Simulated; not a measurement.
**A Hf vacancy in monoclinic HfO2, 95 atoms, charge +1**

These are results of DFT, PBEsol, PAW, plane waves, not measurements.

Command:

```sh
dft run in.yaml --threads 8 --pin off --max-ram 118750MiB --runs-dir r --events-out ev --progress --plain --backend cuda --devices 0, --max-vram 170GiB
```

The input less its lattice and atoms (starting moments on atoms near the defect: 1 μB in all):

```yaml
crystal:
  symmetry: { detect: false }
kpoints:
  mp_grid: { grid: [1, 1, 1], shift: [0.25, 0.25, 0.25] }
hamiltonian:
  xc: pbesol
total_charge: 1
magnetization:
  spin_polarized: true
  initial_magnetization: 1
  spin_locking: { lock_magnetization: hard }
scf:
  occupations: { method: fermi_dirac, width: 0.01 }
relax:
  f_tol: 0.03
  max_steps: 80
  escape_saddle: false
  adjacent_minimum: "off"
output:
  forces: true
  eigenvalues: true
  populations: true
  charged_corrections: { epsilon: 18 }
```

Start:

```xyz
95
Lattice="10.1920 0.0000 -0.0281 0.0000 10.3531 0.0000 -1.7307 0.0000 10.3983" Properties=species:S:1:pos:R:3 pbc="T T T"
Hf    1.2315    0.1927    1.0674
Hf    0.3466    0.2296    6.2899
Hf    1.2362    5.4057    1.0377
Hf    0.3664    5.3906    6.2724
Hf    6.3318    0.2381    1.0377
Hf    5.4487    0.2344    6.2576
Hf    6.2958    5.3878    1.0559
Hf    3.4807    2.8027    1.5265
Hf    2.5599    2.8290    6.6947
Hf    3.4473    8.0147    1.4986
Hf    2.5955    7.9622    6.7320
Hf    8.5157    2.8035    1.5119
Hf    7.6797    2.8305    6.7042
Hf    8.5250    8.0033    1.4947
Hf    7.6514    7.9622    6.7290
Hf    3.0024    4.9629    4.1302
Hf    2.1742    4.9530    9.2781
Hf    2.9846   10.1259    4.0968
Hf    2.1149   10.1364    9.2757
Hf    8.1082    4.9362    4.0739
Hf    7.2319    4.9502    9.2910
Hf    8.0695   10.0839    4.0914
Hf    7.2271   10.1020    9.2912
Hf    0.8359    2.3508    3.6925
Hf   -0.0947    2.3632    8.8316
Hf    0.7976    7.5423    3.6672
Hf   -0.0529    7.5491    8.8839
Hf    5.9115    2.3931    3.6645
Hf    5.0608    2.3641    8.8727
Hf    5.9006    7.5404    3.6350
Hf    4.9967    7.5546    8.8872
O     0.0741    1.7169    1.7843
O    -0.7874    1.7594    6.9492
O     0.0430    6.9301    1.7716
O    -0.8037    6.9111    7.0248
O     5.1631    1.7724    1.7340
O     4.3242    1.7008    6.9575
O     5.1846    6.9130    1.7628
O     4.3231    6.9125    6.9617
O     4.6203    4.2802    0.7869
O     3.7715    4.2988    6.0131
O     4.6071    9.4721    0.8065
O     3.6899    9.5245    6.0086
O     9.6889    4.3081    0.8256
O     8.8189    4.3561    6.0010
O     9.6777    9.4844    0.7767
O     8.8278    9.5143    5.9990
O     4.1759    3.4502    3.4226
O     3.2922    3.4469    8.6228
O     4.1546    8.6327    3.4257
O     3.2973    8.6240    8.6348
O     9.2133    3.4224    3.3924
O     8.3626    3.4481    8.5848
O     9.2486    8.5878    3.4012
O     8.3957    8.6076    8.5849
O    -0.3897    0.8433    4.3626
O    -1.2707    0.8177    9.6157
O    -0.3651    6.0229    4.3855
O    -1.2932    6.0474    9.5812
O     4.7214    0.8237    4.3571
O     3.8898    0.8681    9.5923
O     4.7354    6.0412    4.3207
O     3.8466    5.9845    9.5650
O     1.8701    3.9268    2.4817
O     0.9959    3.8844    7.7469
O     1.8603    9.1173    2.4898
O     0.9968    9.1020    7.6967
O     6.9690    3.9190    2.4429
O     6.1289    3.9184    7.6780
O     6.9586    9.1301    2.4736
O     6.1154    9.0983    7.6823
O     2.8255    1.3409    0.0996
O     1.9350    1.3710    5.2893
O     2.8139    6.5374    0.0771
O     1.9226    6.5373    5.2999
O     7.8903    1.3437    0.0701
O     7.0526    1.3696    5.2851
O     7.8984    6.4902    0.0935
O     7.0192    6.5325    5.2401
O     2.3709    1.2279    2.7010
O     1.4812    1.2388    7.9067
O     2.3683    6.4441    2.7116
O     1.5140    6.4213    7.8868
O     7.4561    1.2720    2.6943
O     6.5890    1.2595    7.8795
O     7.4648    6.4407    2.6616
O     6.6082    6.4320    7.8944
O     1.4224    3.8515    5.0840
O     0.5229    3.8299   10.2942
O     1.4023    9.0035    5.0626
O     0.5372    9.0049   10.2896
O     6.5024    3.8761    5.0831
O     5.6277    3.8580   10.2541
O     6.5248    9.0143    5.0934
O     5.6888    8.9948   10.2830
```

Steps:

| step | energy less the first (eV) | largest force component (eV/Å) |
| --- | --- | --- |
| start | 0.000 | 1.626 |
| 1 | -1.201 | 1.312 |
| 2 | -1.773 | 0.549 |
| 3 | -1.947 | 0.321 |
| 4 | -1.982 | 0.095 |
| 5 | -1.995 | 0.058 |
| 6 | -2.000 | 0.058 |
| 7 | -2.003 | 0.030 |
| 8 | -2.004 | 0.023 |

End:

```xyz
95
Lattice="10.1920 0.0000 -0.0281 0.0000 10.3531 0.0000 -1.7307 0.0000 10.3983" Properties=species:S:1:pos:R:3 pbc="T T T"
Hf    1.2303    0.2173    1.0798
Hf    0.3387    0.2148    6.2861
Hf    1.2337    5.3848    1.0616
Hf    0.3975    5.3972    6.2715
Hf    6.3304    0.2217    1.0655
Hf    5.4850    0.2306    6.2912
Hf    6.3351    5.3643    1.0873
Hf    3.4438    2.7860    1.5100
Hf    2.5533    2.7532    6.7524
Hf    3.3816    7.9998    1.5185
Hf    2.5038    7.9816    6.6975
Hf    8.5145    2.8130    1.5248
Hf    7.6162    2.8566    6.6804
Hf    8.5138    7.9656    1.4871
Hf    7.5914    7.9150    6.6685
Hf    3.0534    4.9711    4.0189
Hf    2.1305    4.9497    9.3104
Hf    3.0016   10.1283    4.1112
Hf    2.1370   10.1198    9.3158
Hf    7.9952    4.9771    4.1495
Hf    7.1886    4.9550    9.2860
Hf    8.0778   10.1354    4.1132
Hf    7.2111   10.1294    9.2959
Hf    0.8054    2.3678    3.6762
Hf   -0.0653    2.3726    8.8775
Hf    0.7865    7.5400    3.6805
Hf   -0.0695    7.5413    8.8759
Hf    5.9003    2.3551    3.7014
Hf    5.0447    2.3904    8.8840
Hf    5.9567    7.5886    3.6942
Hf    5.0224    7.5433    8.8491
O     0.0551    1.7256    1.8004
O    -0.8244    1.7298    6.9834
O     0.0518    6.9016    1.7705
O    -0.8013    6.9022    6.9756
O     5.1720    1.7347    1.7454
O     4.3129    1.7832    6.9525
O     5.1290    6.9221    1.7694
O     4.4094    7.1990    6.8026
O     4.5787    4.3457    0.8381
O     3.4559    4.4311    5.9911
O     4.6044    9.4762    0.8269
O     3.7196    9.5076    6.0654
O     9.7099    4.2946    0.7842
O     8.8862    4.3100    5.9966
O     9.6961    9.4950    0.7992
O     8.8331    9.4565    5.9960
O     4.1269    3.3491    3.4401
O     3.2901    3.4142    8.6421
O     4.1414    8.5914    3.4471
O     3.2639    8.5804    8.6230
O     9.3022    3.4823    3.4002
O     8.4610    3.4928    8.5877
O     9.2621    8.6252    3.3916
O     8.3987    8.6180    8.6009
O    -0.3932    0.8700    4.3894
O    -1.2560    0.8619    9.5822
O    -0.3766    6.0278    4.3839
O    -1.2374    6.0269    9.5748
O     4.7217    0.8270    4.3866
O     3.8726    0.8138    9.5522
O     4.8534    5.9034    3.8289
O     3.8571    6.0258    9.5527
O     1.8738    3.9264    2.4931
O     0.9959    3.9161    7.7028
O     1.8470    9.1014    2.4937
O     0.9724    9.1051    7.6999
O     6.9569    3.9143    2.4916
O     6.1714    3.8482    7.8115
O     6.9526    9.0927    2.4867
O     6.0900    9.1159    7.6915
O     2.7945    1.3236    0.1010
O     1.9170    1.3317    5.3061
O     2.7954    6.5190    0.0847
O     1.9446    6.5347    5.2555
O     7.8965    1.3389    0.0969
O     7.0356    1.2877    5.3141
O     7.8806    6.4942    0.0919
O     7.1394    6.6077    5.1611
O     2.3580    1.2379    2.6984
O     1.4937    1.2371    7.9039
O     2.3421    6.4384    2.6682
O     1.5181    6.4271    7.8806
O     7.4653    1.2483    2.6991
O     6.5983    1.2462    7.8958
O     7.4654    6.4332    2.6337
O     6.6844    6.5222    7.9989
O     1.4790    3.8630    5.1008
O     0.5718    3.8320   10.2972
O     1.4220    9.0298    5.0950
O     0.5534    9.0177   10.2997
O     6.6260    3.7258    5.0435
O     5.6361    3.8445   10.3328
O     6.4955    9.0575    5.1043
O     5.6572    8.9968   10.2758
```

The calculation finished and met its thresholds.

Time: 15 s of wall time on one NVIDIA GB200 with 8 processor threads, on a host shared with other runs; peak host memory 2.2 GiB.

(1) How much energy did the relaxation gain, and which atom moved most?

The moment started at 1 μB and ended at 1.0 μB; no other spin state is shown. The program warned that the state may not be the lowest. The one k point has no symmetry partners, which can distort the end along one axis.

## Answers

(1) 2.00 eV in 8 steps, from a start with small random displacements; atom 62 (O) moved 0.52 Å, the median atom 0.05 Å (drift of the whole cell removed).
